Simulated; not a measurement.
# Stability of a relaxed cell of KScSb₃

Atoms and cell were relaxed at zero pressure (44.5 % in volume from the start). The relaxed cell:

```
K Sb Sc
1.0
     5.57026    0.00000    0.00000
     0.00000    5.57026    0.00000
     0.00000    0.00000    5.57026
K Sb Sc
1 3 1
Cartesian
  2.7851 2.7851 2.7851
  2.7851 0.0000 0.0000
  0.0000 2.7851 0.0000
  0.0000 0.0000 2.7851
  0.0000 0.0000 0.0000
```

Space group Pm-3m (No. 221); conventional cell a = 5.570 Å, b = 5.570 Å, c = 5.570 Å, α = 90.00°, β = 90.00°, γ = 90.00°.

Computed with plane-wave PAW DFT: PBE, 420 eV cutoff, 5×5×5 Γ-centred mesh, cold occupations of width 0.013 eV. Spin: none; no U, no spin-orbit coupling.

**Question.** Where does it lie against the elements?

**Answer.** -0.236 eV an atom at 0 K against the elements' lowest computed crystals and the free molecules of gases, with no empirical correction.

**Question.** Is it stable against splitting into other phases?

**Answer.** Against the table of rival phases, relaxed alike, its height over the hull falls in the band over 100 meV an atom.

The start was: a known structure type with other elements put in, at an estimated volume. An invented cell need not be a known compound.

Caveats: differences under 20 meV an atom lie within the error of meshes and cutoff; the relaxation keeps the start's symmetry, so a distorted cell may lie lower.

Timing: the run behind this (5 atoms in its input) took 34 s of wall time on 2 threads of Arm Neoverse V1. Command: `dft run input.yaml --threads 2 --pin off --max-ram 3584MiB --backend cpu --events-out ev --progress --plain --runs-dir out`. The host was shared, and the program was a development build.
